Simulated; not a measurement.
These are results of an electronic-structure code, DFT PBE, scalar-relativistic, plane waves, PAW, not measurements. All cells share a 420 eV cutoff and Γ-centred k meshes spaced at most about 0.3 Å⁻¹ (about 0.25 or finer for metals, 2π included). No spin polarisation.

All energies are static (0 K, no zero-point motion).

Two forms of TiNbTe3 were relaxed alike.

A.

```cif
data_structure
_symmetry_space_group_name_H-M 'P-31m'
_symmetry_Int_Tables_number 162
_cell_length_a 6.8789
_cell_length_b 6.8789
_cell_length_c 6.1292
_cell_angle_alpha 90.000
_cell_angle_beta 90.000
_cell_angle_gamma 120.000
_cell_volume 251.17
loop_
_atom_site_label
_atom_site_type_symbol
_atom_site_symmetry_multiplicity
_atom_site_Wyckoff_symbol
_atom_site_fract_x
_atom_site_fract_y
_atom_site_fract_z
_atom_site_occupancy
Ti1 Ti 2 d 0.66667 0.33333 0.50000 1
Nb1 Nb 2 c 0.66667 0.33333 0.00000 1
Te1 Te 6 k 0.00000 0.69389 0.74616 1
```

B.

```cif
data_structure
_symmetry_space_group_name_H-M 'P-31m'
_symmetry_Int_Tables_number 162
_cell_length_a 6.6705
_cell_length_b 6.6705
_cell_length_c 6.5749
_cell_angle_alpha 90.000
_cell_angle_beta 90.000
_cell_angle_gamma 120.000
_cell_volume 253.36
loop_
_atom_site_label
_atom_site_type_symbol
_atom_site_symmetry_multiplicity
_atom_site_Wyckoff_symbol
_atom_site_fract_x
_atom_site_fract_y
_atom_site_fract_z
_atom_site_occupancy
Ti1 Ti 1 b 0.00000 0.00000 0.50000 1
Ti2 Ti 1 a 0.00000 0.00000 0.00000 1
Nb1 Nb 2 c 0.66667 0.33333 0.00000 1
Te1 Te 6 k 0.00000 0.66082 0.73490 1
```

Question: Which form is favoured at zero pressure, and by what margin per atom?

Answer: B is lower, by 23 meV/atom. A has space group P-31m (No. 162), 25.1 Å³/atom and no gap on its mesh; B has space group P-31m (No. 162), 25.3 Å³/atom and no gap. In A, Ti has 6 Te at 2.83 Å and 2 Nb at 3.06 Å; Nb has 6 Te at 2.85 Å and 2 Ti at 3.06 Å; around Te lie 2 Ti at 2.83 Å and 2 Nb at 2.85 Å. In B, Ti on its first site is surrounded by 6 Te at 2.74 Å and 2 Ti at 3.29 Å; Nb has 6 Te at 2.81 Å; Te has 2 Ti at 2.74–2.86 Å and 2 Nb at 2.81 Å; 1 more site not described. Both come from invented guesses. The lowest form computed isn't among them: it has space group P2_1/m (No. 11), 24.9 Å³/atom and lies 57 meV/atom below the best shown.

The k mesh leaves some 4 meV/atom of noise in the energy of each metallic cell. These runs have no spin–orbit coupling, which can matter for Te. Cells relaxed within their symmetry can be saddle points. Some candidate types were left out of the draw beforehand, so a known form may be missing.
